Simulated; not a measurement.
The calculation used an electronic-structure code, DFT PBE, scalar-relativistic, plane waves, PAW. Several structures of CaSi3N2 were relaxed, and the powder pattern of one of them was computed from 10° to 70° in 2θ (λ = 1.5406 Å; lines under 1 % are left out).

Cu Kα1 powder pattern (kinematic, no thermal factors).
2θ (°) (relative intensity): 14.92 (5), 18.84 (34), 23.00 (24), 25.98 (63), 27.52 (100), 32.29 (51), 34.97 (7), 38.05 (15), 38.21 (58), 40.17 (45), 41.90 (10), 45.83 (1), 46.66 (9), 46.99 (11), 47.40 (25), 49.58 (3), 51.88 (16), 53.44 (6), 54.48 (4), 57.17 (15), 58.81 (13), 58.92 (2), 61.15 (25), 62.00 (7), 62.56 (6), 63.50 (30), 63.83 (1), 67.47 (5), 68.38 (1)

Question: Which structure gives it?
A.

```cif
data_structure
_symmetry_space_group_name_H-M 'P6/mmm'
_symmetry_Int_Tables_number 191
_cell_length_a 5.0670
_cell_length_b 5.0670
_cell_length_c 3.3913
_cell_angle_alpha 90.000
_cell_angle_beta 90.000
_cell_angle_gamma 120.000
_cell_volume 75.40
loop_
_atom_site_label
_atom_site_type_symbol
_atom_site_symmetry_multiplicity
_atom_site_Wyckoff_symbol
_atom_site_fract_x
_atom_site_fract_y
_atom_site_fract_z
_atom_site_occupancy
Ca1 Ca 1 a 0.00000 0.00000 0.00000 1
Si1 Si 3 g 0.50000 0.00000 0.50000 1
N1 N 2 c 0.33333 0.66667 0.00000 1
```

B.

```cif
data_structure
_symmetry_space_group_name_H-M 'P-3m1'
_symmetry_Int_Tables_number 164
_cell_length_a 2.9910
_cell_length_b 2.9910
_cell_length_c 9.1051
_cell_angle_alpha 90.000
_cell_angle_beta 90.000
_cell_angle_gamma 120.000
_cell_volume 70.54
loop_
_atom_site_label
_atom_site_type_symbol
_atom_site_symmetry_multiplicity
_atom_site_Wyckoff_symbol
_atom_site_fract_x
_atom_site_fract_y
_atom_site_fract_z
_atom_site_occupancy
Ca1 Ca 1 a 0.00000 0.00000 0.00000 1
Si1 Si 2 d 0.33333 0.66667 0.70377 1
Si2 Si 1 b 0.00000 0.00000 0.50000 1
N1 N 2 d 0.33333 0.66667 0.19713 1
```

C.

```cif
data_structure
_symmetry_space_group_name_H-M 'P6_3/mmc'
_symmetry_Int_Tables_number 194
_cell_length_a 6.8526
_cell_length_b 6.8526
_cell_length_c 7.7279
_cell_angle_alpha 90.000
_cell_angle_beta 90.000
_cell_angle_gamma 120.000
_cell_volume 314.27
loop_
_atom_site_label
_atom_site_type_symbol
_atom_site_symmetry_multiplicity
_atom_site_Wyckoff_symbol
_atom_site_fract_x
_atom_site_fract_y
_atom_site_fract_z
_atom_site_occupancy
Ca1 Ca 2 a 0.00000 0.00000 0.00000 1
Si1 Si 6 h 0.22169 0.44339 0.75000 1
N1 N 4 f 0.66667 0.33333 0.82126 1
```

Answer: C. Its strongest line, at 2θ = 27.52°, has d = λ/(2 sin θ) = 3.238 Å and is the (1 0 2) reflection of the conventional P6_3/mmc cell with a = 6.853 Å, c = 7.728 Å. The others have their strongest lines at 44.6° (A); 40.0° (B).

The cells needn't be stable.
